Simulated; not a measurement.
Method: DFT PBE, scalar-relativistic, plane waves, PAW. All cells share a 420 eV cutoff and Γ-centred k meshes spaced at most about 0.3 Å⁻¹ (about 0.25 or finer for metals, 2π included). No spin polarisation.

Each guess is relaxed in cell and atoms at zero pressure, on a coarse mesh first where it starts far from rest and then on a converged one. The steps can't lower the symmetry of the start, but it can rise. Energies are static (0 K, no zero-point motion).

Two unrelaxed guesses for TiSi5N6:

A. (collinear spin from parallel moments)

```xyz
12
Lattice="3.2963 0.0000 0.0000 -1.6481 2.8546 0.0000 0.0000 0.0000 16.1483" Properties=species:S:1:pos:R:3 pbc="T T T"
Ti    0.0000    0.0000    0.0000
Si    1.6482    0.9515   10.7656
Si    0.0000    0.0000    8.0742
Si    0.0000    1.9031    5.3827
Si    1.6482    0.9515    2.6914
Si    0.0000    1.9031   13.4569
N     0.0000    1.9031    9.4198
N     1.6482    0.9515    6.7285
N     0.0000    0.0000    4.0371
N     0.0000    1.9031    1.3456
N     1.6482    0.9515   14.8027
N     0.0000    0.0000   12.1113
```

B. (collinear spin from parallel moments)

```xyz
12
Lattice="3.2963 0.0000 0.0000 0.0000 3.2963 0.0000 0.0000 0.0000 13.9849" Properties=species:S:1:pos:R:3 pbc="T T T"
Ti    0.0000    0.0000    0.0000
Si    1.6481    1.6481    2.3309
Si    0.0000    0.0000    4.6616
Si    1.6481    1.6481    6.9924
Si    0.0000    0.0000    9.3233
Si    1.6481    1.6481   11.6540
N     0.0000    0.0000    2.3309
N     1.6481    1.6481    4.6616
N     0.0000    0.0000    6.9924
N     1.6481    1.6481    9.3233
N     0.0000    0.0000   11.6540
N     1.6481    1.6481    0.0000
```

Question: Which guess leads to the lower structure, and by how much?

Answer: A ends lower, by 0.49 eV/atom. A: P-3m1 at 12.7 Å³/atom → P-3m1 at 11.8 Å³/atom; B: P4/mmm at 12.7 Å³/atom → P4/mmm at 9.3 Å³/atom. Counting N atoms around Si and Ti (those within 1.25 times the shortest such distance or 1.15 times the sum of covalent radii, 1.27 where that leaves under three; a plus sign parts nearer from farther groups; a slash parts the counts of unlike sites), the end of A has Ti 6, Si 3/6 and the end of B has Ti 4+2, Si 1+4/1+5/2+4. End of A. Conventional cell: a = 2.802 Å, c = 20.790 Å. Ti is surrounded by 6 N at 2.26 Å and 6 Ti at 2.80 Å; Si on a site of symmetry 3m has 3 N at 1.72 Å; N on its first site is surrounded by 3 Si at 1.92 Å; 4 more sites not described. End of B. Conventional cell: a = 2.970 Å, c = 12.684 Å. Ti is surrounded by 4 N at 2.10 Å, 2 N at 2.30 Å and 8 Si at 2.83 Å; Si on a site of symmetry 4mm has 1 N at 1.89 Å, 4 N at 2.14 Å, 1 N at 2.57 Å and 4 Ti at 2.83 Å; N on a site of symmetry 4mm has 1 Si at 1.88 Å and 4 Si at 2.12 Å; 5 more sites not described.

Ends held by symmetry can be saddle points. No dispersion correction is applied, so the spacing and binding between layers, chains or molecules are poorly described (P-3m1), and this can change margins and order among such cells.
